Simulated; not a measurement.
Method: DFT PBE, scalar-relativistic, plane waves, PAW. Several structures of Nb2Br were relaxed, and the powder pattern of one of them was computed from 10° to 70° in 2θ (λ = 1.5406 Å; lines under 1 % are left out).

Cu Kα1 powder pattern (kinematic, no thermal factors).
| 2θ (°) | relative intensity |
| --- | --- |
| 19.78 | 3 |
| 34.23 | 100 |
| 35.37 | 88 |
| 39.84 | 1 |
| 41.50 | 1 |
| 49.19 | 35 |
| 50.04 | 64 |
| 54.85 | 2 |
| 62.03 | 17 |
| 66.27 | 1 |
| 69.61 | 21 |

Problem. Which structure gives it?
A.

Space group R-3m:H (No. 166). a = 3.306 Å, b = 3.306 Å, c = 19.272 Å, α = 90.00°, β = 90.00°, γ = 120.00°
```tsv
atom	site	symmetry	x	y	z
Nb	6c	3m	0.0000	0.0000	0.7842
Br	3a	-3m	0.0000	0.0000	0.0000
```

B.

Space group R3m:H (No. 160). a = 3.335 Å, b = 3.335 Å, c = 18.934 Å, α = 90.00°, β = 90.00°, γ = 120.00°
| atom | site | symmetry | x | y | z |
| --- | --- | --- | --- | --- | --- |
| Nb | 3a | 3m | 0.0000 | 0.0000 | 0.2158 |
| Nb | 3a | 3m | 0.3333 | 0.6667 | 0.1169 |
| Br | 3a | 3m | 0.0000 | 0.0000 | 0.0006 |

C.

Space group I4_1/amd:1 (No. 141). a = 5.235 Å, b = 5.235 Å, c = 8.696 Å, α = 90.00°, β = 90.00°, γ = 90.00°
| atom | site | symmetry | x | y | z |
| --- | --- | --- | --- | --- | --- |
| Nb | 8e | 2mm. | 0.0000 | 0.5000 | 0.0947 |
| Br | 4b | -4m2 | 0.5000 | 0.0000 | 0.2500 |

Solution. C. Its strongest line, at 2θ = 34.23°, has d = λ/(2 sin θ) = 2.617 Å and is the (2 0 0) reflection of the conventional I4_1/amd cell with a = 5.235 Å, c = 8.696 Å. The others have their strongest lines at 39.2° (A); 36.4° (B).

The cells needn't be stable.
